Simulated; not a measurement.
All numbers below come from DFT PBE, scalar-relativistic, plane waves, PAW. Settings: cutoff 420 eV, Γ-centred meshes spaced at most about 0.3 Å⁻¹ (2π included), Gaussian smearing. No spin polarisation in the final relaxations.

These are static total energies at zero pressure.

Two relaxed structures of Cd4Te3Se:

A.

```
Cd Te Se
1.0
     4.60455    0.00000    0.00000
    -2.30228    3.98766    0.00000
     0.00000    0.00000   15.07150
Cd Te Se
4 3 1
Direct
  0.66667 0.33333 0.23933
  0.66667 0.33333 0.75405
  0.33333 0.66667 0.49691
  0.33333 0.66667 0.01108
  0.66667 0.33333 0.42998
  0.66667 0.33333 0.94400
  0.33333 0.66667 0.68695
  0.33333 0.66667 0.18942
```

B.

```
Cd Te Se
1.0
     6.51514    0.00000    0.00000
     0.00000    6.51514    0.00000
     0.00000    0.00000    6.51514
Cd Te Se
4 3 1
Direct
  0.25871 0.74129 0.25871
  0.25871 0.25871 0.74129
  0.74129 0.74129 0.74129
  0.74129 0.25871 0.25871
  0.50000 0.00000 0.00000
  0.00000 0.00000 0.50000
  0.00000 0.50000 0.00000
  0.50000 0.50000 0.50000
```

Task: Which is lower in energy, and by how much?

Result: B is lower, by 5 meV/atom. A has Te and Se ordered on wurtzite sites, space group P3m1 (No. 156), 34.6 Å³/atom and a gap of 0.32 eV on its mesh; B has Te and Se ordered on zinc blende sites, space group P-43m (No. 215), 34.6 Å³/atom and a gap of 0.48 eV. Counting Se or Te atoms around Cd (for each partner element, those within 1.25 times its shortest distance or 1.15 times the sum of covalent radii, where it is the nearest in units of that sum or under 1.3), A and B both have Cd 4. Both come from invented guesses.

These runs have no spin–orbit coupling, which can matter for Te. Kohn–Sham gaps at this level usually fall short of measured ones. The missing spin–orbit coupling can work the other way here.

The small preference for B fits the known tendency of Te-rich Cd(Te,Se) to adopt zinc blende, but it isn't a pure stacking energy, because the anion order changes too. In B every Cd binds one Se and three Te, and the Cd–Se bonds can shorten by moving Cd towards Se. In A, Se fills a whole layer whose in-plane spacing is set largely by Te, so three of the four bonds around each Se stay stretched. This misfit strain probably adds to the preference for cubic stacking.

The smaller gap of A runs against the usual order for a single II–VI compound, where wurtzite has the slightly wider gap. The layered Se order is a likely reason: the polar sequence and the uniaxial strain can shift and split the band edges. The gap difference therefore shouldn't be credited to stacking alone. Neither energy tells whether the ordered compound would resist separation into CdTe and CdSe.

Of two of the runs behind this (PBE cell relaxation; inputs of 8 atoms), the shorter took 11 s of wall time and the longer 1.9 min, on 4 threads of Arm Neoverse V2 or Intel Xeon 6975P-C (Granite Rapids). Launch command: `dft run input.yaml --threads 4 --pin off --max-ram 8192MiB --backend cpu --events-out ev --progress --plain --runs-dir out`. The hosts were shared with other jobs. The program was a development build.
